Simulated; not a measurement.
# ThGa2 (101): surface energy and levels

The task, for ThGa2: compute energy, relaxation and work function or band edges of the (101) face.

Computed with an electronic-structure code (DFT PBEsol, scalar-relativistic, plane waves, PAW, unless a step's input says otherwise).

2 further runs of the same task are left out: 2 that didn't finish.

### 1 The starting structure

It takes space group P6/mmm (No. 191, hexagonal). The conventional cell has a = 4.218 Å, b = 4.218 Å, c = 4.196 Å, α = 90.00°, β = 90.00°, γ = 120.00°. Th (site symmetry 6/mmm) has 12 Ga at 3.21 Å as nearest neighbours. Around Ga (site symmetry -6m2) lie 3 Ga at 2.44 Å.

Coordinates:

```cif
data_structure
_symmetry_space_group_name_H-M 'P 1'
_symmetry_Int_Tables_number 1
_cell_length_a 4.2181
_cell_length_b 4.2181
_cell_length_c 4.1956
_cell_angle_alpha 90.000
_cell_angle_beta 90.000
_cell_angle_gamma 120.000
_cell_volume 64.65
loop_
_atom_site_label
_atom_site_type_symbol
_atom_site_fract_x
_atom_site_fract_y
_atom_site_fract_z
_atom_site_occupancy
Th1 Th 0.00000 0.00000 0.00000 1
Ga1 Ga 0.33333 0.66667 0.50000 1
Ga2 Ga 0.66667 0.33333 0.50000 1
```

It is the result of an earlier relaxation at this level (volume 21.55 Å³/atom; gap on the mesh: none (metal)).

### 2 The bulk in the cell of the plane

The input, input.yaml:

```yaml
crystal:
  lattice:
    - [4.2181044089, 0.0, 0.0]
    - [-2.1090522044, 5.5630458874, 0.0]
    - [2.1090522044, 2.3987405233, 2.7550585302]
  atoms:
    - { symbol: Th, position: [0.0, 0.0, 0.0] }
    - { symbol: Ga, position: [0.8333333333, 0.5, 0.8333333333] }
    - { symbol: Ga, position: [0.1666666667, 0.5, 0.1666666667] }
basis:
  ecutwfc: 420
kpoints:
  mp_grid: { grid: [9, 6, 13] }
hamiltonian:
  xc: pbesol
scf:
  occupations: { method: gaussian, width: 0.1 }
output:
  forces: true
  stress: true
  eigenvalues: true
  write_density: true
  write_potential: true
  elf: true
  volumetric_format: npy
```

Launch:

```
dft run input.yaml --threads 2 --pin off --max-ram 5632MiB --backend cpu --events-out ev --progress --plain --runs-dir out
```

Standard output (excerpt; [...] marks lines left out):

```text
[...]
SCF converged after 7 iterations
Free energy (F): -20544.525624 eV
[...]
E sigma→0 (E₀):  -20544.523866 eV
Entropy (-TS):   -0.003516 eV (-1.172 meV/atom)
Fermi energy:    13.521857 eV
[...]
--- Forces (eV/Å), atoms counted from 1 ---
  atom   1  Th     0.00000000     0.00000000     0.00000000
  atom   2  Ga     0.00432729    -0.00821391    -0.00548932
  atom   3  Ga    -0.00432729     0.00821391     0.00548932
[...]
--- Stress (GPa, compression-positive) ---
        0.007722      -0.007461       0.042575
       -0.007461       0.013764      -0.021435
        0.042575      -0.021436      -0.025414
  P = ⅓ Tr σ = -0.0013 GPa (-0.013 kbar)
--- Band table (eV; the first three rows and the last of 352) ---
  k-point 0: bands = ["-26.3059", "-4.1594", "-3.9724", "-3.9716", "-1.4542", "-1.3959", "-1.3959", "-1.3396", "-1.3393", "-1.1759", "-1.1758", "-1.0711", "-1.0708", "-1.0038", "3.3808", "11.8589", "11.8596", "12.1721", "12.9457", "13.0534", "14.7344", "14.7352", "15.3055"]
[...]
```

Wall time 19 s (2 threads of Arm Neoverse V2, shared host); peak memory 0.68 GiB.

### 3 Changing settings: ecutwfc 200 eV

input.yaml: that of step 2 with these lines changed.

```diff
@@ -10,3 +10,3 @@
 basis:
-  ecutwfc: 420
+  ecutwfc: "200 eV"
 kpoints:
@@ -19,7 +19,3 @@
   forces: true
+  eigenvalues: true
   stress: true
-  eigenvalues: true
-  write_density: true
-  write_potential: true
-  elf: true
-  volumetric_format: npy
```

Launch:

```
dft run input.yaml --threads 2 --pin off --max-ram 5632MiB --backend cpu --events-out ev --progress --plain --runs-dir out
```

Standard output (excerpt; [...] marks lines left out):

```text
Warning: basis.ecutwfc = 200 eV is below the records' recommended 420 eV, and the density's cutoff is lower with it unless basis.ecutrho_ratio is high enough to keep the records' density cutoff: compare with a run at a higher cutoff
Warning: crystal.symmetry: narrowed to the stabiliser of the k-point mesh — unitary ops 24 → 2; excluded 22 operations that carry a point of the 9×6×13 mesh (shift [0, 0, 0]) off the mesh (the run samples exactly the mesh kpoints.mp_grid names, as under crystal.symmetry.detect: false, and [...]
Warning: RAYON_NUM_THREADS=2 ignored (pool sized by the plan → 2); use --threads N
[...]
Pseudopotentials: kind: paw
[...]
SCF converged after 7 iterations
Free energy (F): -20526.298123 eV
[...]
E sigma→0 (E₀):  -20526.296754 eV
Entropy (-TS):   -0.002738 eV (-0.913 meV/atom)
Fermi energy:    13.596251 eV
[...]
--- Forces (eV/Å), atoms counted from 1 ---
  atom   1  Th     0.00000000     0.00000000     0.00000000
  atom   2  Ga     0.00128416    -0.00852259    -0.00590545
  atom   3  Ga    -0.00128416     0.00852259     0.00590545
[...]
--- Stress (GPa, compression-positive) ---
       -1.514481      -0.082294       0.128259
       -0.082294      -0.141675      -1.195655
        0.128259      -1.195655      -0.390461
  P = ⅓ Tr σ = -0.6822 GPa (-6.822 kbar)
--- Band table (eV; the first three rows and the last of 352) ---
[... band rows left out ...]
[...]
```

It took 6.4 s on 2 threads of Arm Neoverse V2, shared host; peak memory 0.46 GiB.

```
    run     ending  energy change  pressure (GPa)  gap (eV)  force (eV/Å)  cycles   time
 step 2  converged              0             0.0      0.00          0.01       7   19 s
variant  converged  +6.08 eV/atom            -0.7      0.00          0.01       7  6.4 s
```

Changing the cutoff moves the energy by +6.08 eV/atom, and the pressure goes from 0.0 to -0.7 GPa. The lower cutoff gives the higher energy: the smaller basis describes the state less well. The log warns that the cutoff is under what these potentials recommend, so the shift is basis error. The variant is not converged in its settings.

The bulk reference has the slab's in-plane cell, mesh and smearing. Its energy with the smearing taken to zero: -6848.1746 eV/atom.

### 4 Cutting the (101) slab

Miller indices refer to the conventional cell of the relaxed bulk, P6/mmm (No. 191): a = 4.218 Å, b = 4.218 Å, c = 4.196 Å, α = 90.00°, β = 90.00°, γ = 120.00°.

Cut from the relaxed bulk: a (101) slab, 9.2 Å thick as cut, with 15 Å of vacuum; its outer planes are Ga (top) and Ga (bottom).

The slab as cut. Layers, bottom to top:

```
plane  atoms per cell  height over the lowest (Å)
    1              Ga                        0.00
    2              Th                        0.46
    3              Ga                        0.92
    4              Ga                        2.76
    5              Th                        3.21
    6              Ga                        3.67
    7              Ga                        5.51
    8              Th                        5.97
    9              Ga                        6.43
   10              Ga                        8.27
   11              Th                        8.72
   12              Ga                        9.18
```

(Continued in part 2 of 3.)
